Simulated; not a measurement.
input.yaml

```yaml
crystal:
  lattice:
    - [4.5331422866, 0.0, 0.0]
    - [0.0, 4.5331422866, 0.0]
    - [0.0, 0.0, 4.5331422866]
  atoms:
    - { symbol: Co, position: [1.0, 0.0, 1.0], spin: 1.726 }
    - { symbol: Co, position: [0.5, 0.5, 0.5], spin: 1.726 }
    - { symbol: Co, position: [0.25, 1.0, 0.5], spin: 1.777 }
    - { symbol: Co, position: [0.75, 0.0, 0.5], spin: 1.777 }
    - { symbol: Co, position: [0.5, 0.25, 1.0], spin: 1.777 }
    - { symbol: Co, position: [0.5, 0.75, 1.0], spin: 1.777 }
    - { symbol: Co, position: [1.0, 0.5, 0.25], spin: 1.777 }
    - { symbol: Co, position: [0.0, 0.5, 0.75], spin: 1.777 }
hamiltonian:
  xc: blyp
  pseudopotentials:
    kind: paw
    paw:
      Co: "pseudopotentials/Co.paw"
basis:
  ecutwfc: 420
  fft_grid_basis: typed
kpoints:
  mp_grid: { grid: [8, 8, 8], shift: [0, 0, 0] }
magnetization:
  spin_polarized: true
scf:
  occupations: { method: fermi_dirac, width: 0.05 }
```

Terminal output

```
Engine: dft, aarch64-unknown-linux-gnu
Pseudopotentials: kind: paw
Pseudopotential: Co, paw, valence charge 17, recommended cutoff 420 eV (normal) 
Functional definition: BLYP
  parameter beta = 0.0042
  parameter a = 0.04918
  parameter b = 0.132
  parameter c = 0.2533
  parameter d = 0.349
  exchange = b88_x(beta = beta)
  correlation = lyp_c(a = a, b = b, c = c, d = d)
Crystal: 8 atoms, lattice volume = 93.153 Å³
Basis set: ecut = 420 eV, 1839 PW (Γ), exchange–correlation on 64×64×64 points (8 copies of the dense FFT grid, shifted against one another)
Bands: 91, of which v1, the nominal top of the filled ones, is band 68 counted from 1 (67 counted from 0)
Symmetry: 48 space group operations
Space group: Pm-3n (ITA 223), of the structure as read, at distance tolerance 4.5e-5 Å
Magnetic group: BNS 223.104 (UNI 1606), of the structure as read, at distance tolerance 4.5e-5 Å
k-points: 35 of 512
Non-local potential: Co, projectors of the file, l = 0: 3, l = 1: 2, l = 2: 3, l = 3: 1
PAW form: soft (Blöchl's): semilocal exchange-correlation on the pseudo side does not see the compensation charge
PAW frozen core: Co, regenerated for the run's functional, and the local potential with it (the file was generated under x = pbe(κ = 0.804, μ = 0.2195149727645171), c = pbe(β = 0.06672455060314922))
PAW one-centre angular grid: Co, 590 points (default); XC on 64 Gauss nodes
Initial density: superposition of atomic densities (chi_scale 0.1, normalization cell)
Starting moments: Σ|m| = 14.114 μB on 8 of 8 sites
Initial wavefunctions: pseudopotential atomic-orbital guess
Functional: x = b88, c = lyp
iter 1 solved again at ethr=2.92e-3 eV; its pass at ethr=3.10e-3 eV (dr2=3.97e0 eV) is discarded
SCF iter   1: F=—  HF=-41068.129069 eV  |F-HF|=—  |Δ(HF+E_count)|=         —  Δρ=1.01e-1 (↑1.68e-2 ↓1.01e-1)  dr2=3.99e0  dr2_m=2.87e0  M=14.861 μB ∫|m|=15.432 μB  β_m=0.30  ethr=2.92e-3  ⟨swp⟩=1.4  Hψ=27530  notcnv=0
Mixer restart at iter 1: flushing history
spin=Collinear: Kerker preconditioning applied to the charge; magnetization (m = ρ↑ − ρ↓) channel mixes plain (no charge-response kernel on spin).
SCF iter   2: F=—  HF=-41067.826660 eV  |F-HF|=—  |Δ(HF+E_count)|=   3.02e-1  Δρ=4.72e-2 (↑3.54e-2 ↓4.72e-2)  dr2=2.23e-1  dr2_m=1.41e0  M=14.615 μB ∫|m|=15.342 μB  β_m=0.44  ethr=2.92e-3  ⟨swp⟩=2.0  Hψ=8964  notcnv=0
SCF iter   3: F=—  HF=-41071.558239 eV  |F-HF|=—  |Δ(HF+E_count)|=    3.73e0  Δρ=1.44e-2 (↑1.44e-2 ↓7.59e-3)  dr2=1.33e-1  dr2_m=7.12e-2  M=13.912 μB ∫|m|=14.899 μB  β_m=0.52  ethr=1.64e-4  ⟨swp⟩=2.6  Hψ=11458  notcnv=0  defer=600
SCF iter   4: F=—  HF=-41072.940466 eV  |F-HF|=—  |Δ(HF+E_count)|=    1.38e0  Δρ=1.14e-2 (↑1.14e-2 ↓1.05e-2)  dr2=2.95e-1  dr2_m=7.26e-3  M=13.631 μB ∫|m|=14.737 μB  β_m=0.76  ethr=9.79e-5  ⟨swp⟩=2.4  Hψ=10675  notcnv=0  defer=612
SCF iter   5: F=—  HF=-41073.431972 eV  |F-HF|=—  |Δ(HF+E_count)|=   4.92e-1  Δρ=5.05e-3 (↑1.92e-3 ↓5.05e-3)  dr2=7.77e-3  dr2_m=6.24e-3  M=13.484 μB ∫|m|=14.663 μB  β_m=0.88  ethr=9.79e-5  ⟨swp⟩=2.3  Hψ=12270  notcnv=0  defer=612
SCF iter   6: F=—  HF=-41073.437770 eV  |F-HF|=—  |Δ(HF+E_count)|=   5.80e-3  Δρ=5.50e-4 (↑4.80e-4 ↓5.50e-4)  dr2=5.52e-4  dr2_m=4.46e-5  M=13.499 μB ∫|m|=14.686 μB  β_m=0.94  ethr=5.71e-6  ⟨swp⟩=2.0  Hψ=13054  notcnv=0  defer=641
SCF iter   7: F=—  HF=-41073.437892 eV  |F-HF|=—  |Δ(HF+E_count)|=   1.22e-4  Δρ=8.55e-4 (↑4.34e-4 ↓8.55e-4)  dr2=9.49e-4  dr2_m=5.25e-5  M=13.499 μB ∫|m|=14.687 μB  β_m=0.94  ethr=4.06e-7  ⟨swp⟩=2.0  Hψ=10787  notcnv=0  defer=642
SCF iter   8: F=—  HF=-41073.437834 eV  |F-HF|=—  |Δ(HF+E_count)|=   5.78e-5  Δρ=2.73e-4 (↑7.89e-5 ↓2.73e-4)  dr2=7.11e-5  dr2_m=1.81e-5  M=13.499 μB ∫|m|=14.686 μB  β_m=0.97  ethr=4.06e-7  ⟨swp⟩=2.0  Hψ=8493  notcnv=0  defer=642
SCF iter   9: F=—  HF=-41073.437846 eV  |F-HF|=—  |Δ(HF+E_count)|=   1.22e-5  Δρ=1.38e-4 (↑8.62e-5 ↓1.38e-4)  dr2=3.59e-5  dr2_m=1.17e-6  M=13.498 μB ∫|m|=14.686 μB  β_m=0.94  ethr=5.23e-8  ⟨swp⟩=1.5  Hψ=7672  notcnv=0  defer=642
SCF iter  10: F=—  HF=-41073.437841 eV  |F-HF|=—  |Δ(HF+E_count)|=   5.75e-6  Δρ=1.21e-4 (↑2.02e-5 ↓1.21e-4)  dr2=1.18e-5  dr2_m=2.40e-6  M=13.498 μB ∫|m|=14.686 μB  β_m=0.97  ethr=2.64e-8  ⟨swp⟩=2.0  Hψ=8481  notcnv=0  defer=642
SCF iter  11: F=—  HF=-41073.437842 eV  |F-HF|=—  |Δ(HF+E_count)|=   1.59e-6  Δρ=6.14e-5 (↑2.26e-5 ↓6.14e-5)  dr2=3.86e-6  dr2_m=4.40e-7  M=13.498 μB ∫|m|=14.686 μB  β_m=0.85  ethr=8.67e-9  ⟨swp⟩=1.7  Hψ=6980  notcnv=0  defer=642
SCF iter  12: F=—  HF=-41073.437842 eV  |F-HF|=—  |Δ(HF+E_count)|=   1.14e-7  Δρ=2.08e-5 (↑1.26e-5 ↓2.08e-5)  dr2=6.35e-7  dr2_m=2.67e-8  M=13.498 μB ∫|m|=14.686 μB  β_m=0.78  ethr=2.84e-9  ⟨swp⟩=2.0  Hψ=8516  notcnv=0  defer=642
SCF iter  13: F=—  HF=-41073.437842 eV  |F-HF|=—  |Δ(HF+E_count)|=   2.62e-8  Δρ=4.04e-6 (↑1.69e-6 ↓4.04e-6)  dr2=1.70e-8  dr2_m=2.31e-9  M=13.498 μB ∫|m|=14.686 μB  β_m=0.89  ethr=4.67e-10  ⟨swp⟩=2.0  Hψ=8470  notcnv=0  defer=642
SCF iter  14: F=-41073.437842 eV  HF=-41073.437842 eV  |F-HF|=4.10e-9  |Δ(HF+E_count)|=   3.35e-9  Δρ=2.24e-6 (↑4.63e-7 ↓2.24e-6)  dr2=5.36e-9  dr2_m=9.24e-10  M=13.498 μB ∫|m|=14.686 μB  ethr=1.25e-11  ⟨swp⟩=1.0  Hψ=15434  notcnv=0
SCF 1 converged in 14 iterations: F = -41073.437842 eV  dr2 = 5.36e-9
SCF converged after 14 iterations
Magnetization: 13.4983 μB (74.7491 up, 61.2509 down)
Absolute magnetization: 14.6889 μB (∫|ρ↑−ρ↓|, with the PAW one-centre terms)
Spin contamination: 0.2177 ħ² per cell (⟨S²⟩ above its minimum at these occupations)
Per-site moments (μB) at R_I (Å): [(1.714224558998531, 1.0453177251532573), (1.7142245589985312, 1.0453177251532573), (1.760207489251538, 0.9349605966112501), (1.7602074892515378, 0.9349605966112501), (1.760207489251539, 0.9349605966112501), (1.7602074892515382, 0.9349605966112501), (1.7602074892515391, 0.9349605966112501), (1.760207489251539, 0.9349605966112501)]
Free energy (F): -41073.437842 eV
Harris-Foulkes:  -41073.437842 eV  (|F-HF|=4.10e-9)
Internal energy: -41073.359208 eV  (E = F + TS)
E sigma→0 (E₀):  -41073.398525 eV
Entropy (-TS):   -0.078634 eV (-9.829 meV/atom)
Fermi energy:    17.828799 eV
--- Per-component energies (eV) ---
  E_band       = -2077.696910
  E_kinetic    = 3621.239431
  E_local      = -23595.568755  (includes V_loc(G=0)·N_el)
  E_nonlocal   = 3636.959679
  E_hartree    = 9896.292974
  E_xc         = -1254.505630
  E_vxc        = -1613.146174  (∫ρ·V_xc dr)
  E_paw        = -12214.066888  (= ΣΔE_a)
  E_vpaw       = -3919.768736  (= ΣTr[D̂ρ^β])
  E_aug_tail   = 0.000582  (compensation charges beyond the density's cutoff)
  E_ewald      = -21163.767323
  E_core_change = 0.056722  (= ΣΔE_core)
  E_smearing   = -0.078634  (= −TS)
  E_closure    = 0.000000  (closes the sum)
  Σ components = -41073.437842   (vs F -41073.437842, Δ=0.00e0)
```

Command:

```sh
dft run input.yaml --threads 4 --pin off --max-ram 8192MiB --backend cpu --events-out ev --progress --plain --runs-dir out
```

On 4 threads of Arm Neoverse V2 (shared host) this took about 15 s of wall time and 58 s of CPU time, with 0.79 GiB at the peak.
